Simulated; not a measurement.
# EuCr2As2: the cost of one run

Computed with an electronic-structure code (DFT PBE+U (U_eff = 6 eV on Eu 4f), scalar-relativistic, plane waves, PAW, unless a step's input says otherwise).

These runs use a low cutoff (300 eV) and a coarse mesh on purpose, to show what cheap settings give: their numbers aren't properties of the material.

## Step 1: The system as given

Symmetry: I4/mmm, No. 139, tetragonal system. Conventional cell: a = 3.893 Å, b = 3.893 Å, c = 12.872 Å, α = 90.00°, β = 90.00°, γ = 90.00°. Around Eu (site symmetry 4/mmm) lie 8 As at 3.27 Å. Cr (site symmetry -4m2) has 4 As at 2.43 Å and 4 Cr at 2.75 Å as nearest neighbours. As (site symmetry 4mm) is surrounded by 4 Cr at 2.43 Å and 4 Eu at 3.27 Å.

Coordinates:

```xyz
5
Lattice="-1.9465 1.9465 6.4360 1.9465 -1.9465 6.4360 1.9465 1.9465 -6.4360" Properties=species:S:1:pos:R:3 pbc="T T T"
Eu    0.0000    0.0000    0.0000
Cr    0.0000    1.9465    3.2180
Cr    1.9465    0.0000    3.2180
As    0.0000    0.0000    4.6725
As    0.0000    0.0000    8.1995
```

The moments start at Eu 7.00; Cr 2.00 μB.

## Step 2: First run, at the start cell

input.yaml reads:

```yaml
crystal:
  lattice:
    - [-1.9465, 1.9465, 6.436]
    - [1.9465, -1.9465, 6.436]
    - [1.9465, 1.9465, -6.436]
  atoms:
    - { symbol: Eu, position: [0.0, 0.0, 0.0], spin: 7.0 }
    - { symbol: Cr, position: [0.75, 0.25, 0.5], spin: 2.0 }
    - { symbol: Cr, position: [0.25, 0.75, 0.5], spin: 2.0 }
    - { symbol: As, position: [0.363, 0.363, 0.0] }
    - { symbol: As, position: [0.637, 0.637, 0.0] }
basis:
  ecutwfc: 300
  ecutrho_ratio: 4
kpoints:
  mp_grid: { grid: [5, 5, 5] }
hamiltonian:
  xc: pbe
  hubbard: { sites: [{ species: Eu, l: f, u_eff: 6.0 }] }
scf:
  occupations: { method: gaussian, width: 0.05 }
output:
  forces: true
  stress: true
  eigenvalues: true
  populations: true
  hubbard: { sites: [{ species: Eu, l: f }] }
magnetization:
  spin_polarized: true
```

Started as:

```sh
> dft run input.yaml --threads 4 --pin off --max-ram 10240MiB --backend cpu --events-out ev --progress --plain --runs-dir out
```

What time and memory should one allow on 4 threads of Intel Xeon 6975P-C (Granite Rapids), shared host?

About 5.5 s, with a peak of 0.59 GiB.
